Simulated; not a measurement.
PbI2 (CdI2 type), relaxed with r2SCAN+rVV10. It is trigonal, P-3m1 (No. 164); conventional cell a = 4.564 Å, c = 7.048 Å, 42.38 Å³ an atom. Pb is surrounded by 6 I at 3.24 Å; I is surrounded by 3 Pb at 3.24 Å.

The axes x, y and z are those of this cell:
```yaml
crystal:
  lattice:
    - [4.56408, 0.00000, 0.00000]
    - [-2.28204, 3.95261, 0.00000]
    - [0.00000, 0.00000, 7.04751]
  atoms:
    - { symbol: Pb, position: [0.00000, 0.00000, 0.00000] }
    - { symbol: I, position: [0.33333, 0.66667, 0.26671] }
    - { symbol: I, position: [0.66667, 0.33333, 0.73329] }
```

Unstrained: With PBE the gap is 2.231 eV and direct, at A. r2SCAN gives a direct gap of 2.626 eV at A. The HSE06 gap is direct at A: 2.934 eV. Meshes: PBE 6×6×4, r2SCAN 6×6×4, HSE06 6×6×4. Strains are changes of length per length. After each strain the atoms were relaxed again with r2SCAN+rVV10 within the symmetry that the strain leaves, so tilts or polar shifts that break it weren't tested; points keep the names that they have in the unstrained zone. No spin polarisation and no zero-point or thermal motion.

**Question.** Estimate what uniaxial +1.65 % along x, other directions held does to the gap.

**Answer.** PBE: the gap goes from 2.231 to 2.241 eV (+0.010 eV). r2SCAN: the gap goes from 2.626 to 2.633 eV (+0.007 eV).

Spin-orbit coupling is left out; in compounds of Pb, Bi, Tl or Hg it can lower a gap by up to about 1 eV, split its edges or invert the bands.

Wall time of the runs with 3 atoms in the input: PBE single point (2 runs), 3.1 to 6.8 s each on 2 to 4 threads; r2SCAN single point (2 runs), 6.7 to 13 s each on 2 to 4 threads; HSE06 single point, 7.6 min on 2 threads. They ran on Arm Neoverse N1 (where recorded). Each time covers all that its run computed. Some hosts were shared with other jobs. The program was a development build.
